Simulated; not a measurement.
# CaSe: the band gap up the ladder of functionals

An exercise on one series of results from a longer session: the logs are not shown, and one member is left open.

Code: an electronic-structure code. PAW datasets, plane waves. Simulation only: spin-unpolarised, and no claim that this is the phase found in nature.

### Starting point

The cell was relaxed beforehand with r2SCAN.

In-plane lattice: a = 4.767 Å, b = 4.767 Å, γ = 120.0°; thickness between the outer nuclei 0.00 Å. Ca has 3 Se at 2.75 Å; Se has 3 Ca at 2.75 Å.

Structure file:

```
Ca Se
1.0
     4.76670    0.00000    0.00000
    -2.38335    4.12808    0.00000
     0.00000    0.00000   24.60000
Ca Se
1 1
Direct
  0.33333 0.66667 0.33333
  0.66667 0.33333 0.33334
```
Two periodic directions, a and b.

The first run:

Contents of input.yaml:

```yaml
crystal:
  lattice:
    - [4.7667016114, 0.0, 0.0]
    - [-2.3833508057, 4.1280846878, 0.0]
    - [0.0, 0.0, 24.6]
  atoms:
    - { symbol: Ca, position: [0.3333333333, 0.6666666667, 0.333331469] }
    - { symbol: Se, position: [0.6666666667, 0.3333333333, 0.3333351977] }
  periodic: [true, true, false]
kpoints:
  mp_grid: { grid: [6, 6, 1] }
  band_path:
    path:
      - [0, 0, 0]
      - [0.5, 0, 0]
      - [0.3333333333333, 0.3333333333333, 0]
      - [0, 0, 0]
    npoints: 10
hamiltonian:
  xc: pbe
scf:
  occupations: { method: fermi_dirac, width: 0.02 }
  n_extra_bands: 4
output:
  forces: true
  stress: true
  eigenvalues: true
```

On the command line:

```sh
$ dft run input.yaml --threads 2 --pin off --max-ram 29491MiB --backend cpu --events-out ev --progress --plain --runs-dir out
```

Among the steps run: PBE bands along the symmetry lines; r2SCAN at the same geometry; Single point with HSE06; Single point with PBE+SOC; PBE0 at the same geometry; LDA; Single point with HSE06+SOC; LC-ωPBE; r2SCANh.

One table of the session follows, with a row left open; its other results are not shown here.

| level | gap (eV) |
| --- | --- |
| PBE | ? |
| r2SCAN | 3.59 |
| HSE06 | 3.86 |
| PBE+SOC | 2.98 |
| PBE0 | 4.57 |
| LDA | 2.89 |
| HSE06+SOC | 3.83 |
| LC-ωPBE | 8.46 |
| r2SCANh | 4.12 |

Q: Estimate the row for PBE from the others.

The run gave: gap (eV): 3.01. In the column «gap (eV)» it lies between PBE+SOC (2.98) and r2SCAN (3.59).

Meshes: PBE 6×6×1, r2SCAN 6×6×1, HSE06 6×6×1, PBE+SOC 6×6×1, PBE0 6×6×1, LDA 6×6×1, HSE06+SOC 6×6×1, LC-ωPBE 6×6×1, r2SCANh 6×6×1.

In words: The gap runs from 2.89 eV (LDA) to 8.46 eV (LC-ωPBE). Against HSE06, PBE is short by 0.85 eV, at 78 % of it, and r2SCAN 93 %. PBE0 lies 0.71 eV above HSE06, which differs from it by screening the long-range exchange.

To keep in mind: Warnings in the runs' records: structure snapped to symmetry, stress exchange threshold loose, stress scf threshold loose, xc potential rough in thin density.

Timing: 9 timed runs behind this (inputs of 2 atoms) needed 3.1 to 39 s of wall time each (median 26 s), on 2 threads of AMD EPYC 7R13 (Zen 3), plus one NVIDIA H100 GPU for 6 of the runs. Among them: LDA single point, 3.1 s on 2 threads; PBE band structure, 5.7 s on 2 threads; r2SCAN single point, 8.8 s on 2 threads; HSE06 single point, 29 s on one NVIDIA H100 GPU, with 2 threads; PBE0 single point, 31 s on one NVIDIA H100 GPU, with 2 threads; r2SCANh single point, 31 s on one NVIDIA H100 GPU, with 2 threads. This isn't a like-for-like benchmark. The hosts were shared with other jobs. The program was a development build.
